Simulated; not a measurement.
Computed with DFT PBE, scalar-relativistic, plane waves, PAW. All cells share a 420 eV cutoff and Γ-centred k meshes spaced about 0.3 Å⁻¹ or finer (0.25 for metals, 2π included). No spin polarisation.

This relaxed Zn₅Cd₂Te cell comes from a structure search over trial cells.

```cif
data_structure
_symmetry_space_group_name_H-M 'P3'
_symmetry_Int_Tables_number 143
_cell_length_a 4.6183
_cell_length_b 4.6183
_cell_length_c 9.5464
_cell_angle_alpha 90.000
_cell_angle_beta 90.000
_cell_angle_gamma 120.000
_cell_volume 176.33
loop_
_atom_site_label
_atom_site_type_symbol
_atom_site_symmetry_multiplicity
_atom_site_Wyckoff_symbol
_atom_site_fract_x
_atom_site_fract_y
_atom_site_fract_z
_atom_site_occupancy
Zn1 Zn 3 d 0.67040 0.67492 0.39001 1
Zn2 Zn 1 a 0.00000 0.00000 0.72182 1
Zn3 Zn 1 b 0.33333 0.66667 0.64808 1
Cd1 Cd 1 c 0.66667 0.33333 0.66372 1
Cd2 Cd 1 c 0.66667 0.33333 0.12767 1
Te1 Te 1 a 0.00000 0.00000 0.00867 1
```

Question: Does it survive phonon and random-displacement tests?

Answer: As far as tested, yes. The phonons at Γ show no imaginary mode. (Phonon run: 12×12×4 k mesh, Gaussian smearing of 0.10 eV.) After random moves of the atoms it relaxes back. Other q points weren't tested. The optical modes at Γ run from 25 to 182 cm⁻¹. Zn on a site of symmetry 1 has 6 Zn at 2.62–2.72 Å, 1 Zn at 2.90 Å and 2 Cd at 2.96–3.05 Å; Zn on a site of symmetry 3 has 3 Cd at 2.72 Å, 1 Te at 2.74 Å and 3 Zn at 2.76 Å; around Cd on its first site lie 6 Zn at 2.67–2.72 Å and 3 Zn at 3.05 Å; around Te lie 1 Zn at 2.74 Å and 3 Cd at 2.90 Å; 2 more sites not described.

Spin–orbit coupling, which can matter for Te, is left out. Phonons of metals hang on the k mesh and the smearing.

Wall time of the runs, where recorded: PBE cell relaxation (8 atoms), 9.3 min on one thread; PBE phonon run, 20 min on 3 threads. They ran on Intel Xeon 6975P-C (Granite Rapids). Launch command of the longer: `dft run input.yaml --threads 3 --pin off --max-ram 7680MiB --backend cpu --events-out ev --progress --plain --runs-dir out`. The times give a sense of scale, and aren't a controlled comparison. The hosts were shared with other jobs. The program was a development build.
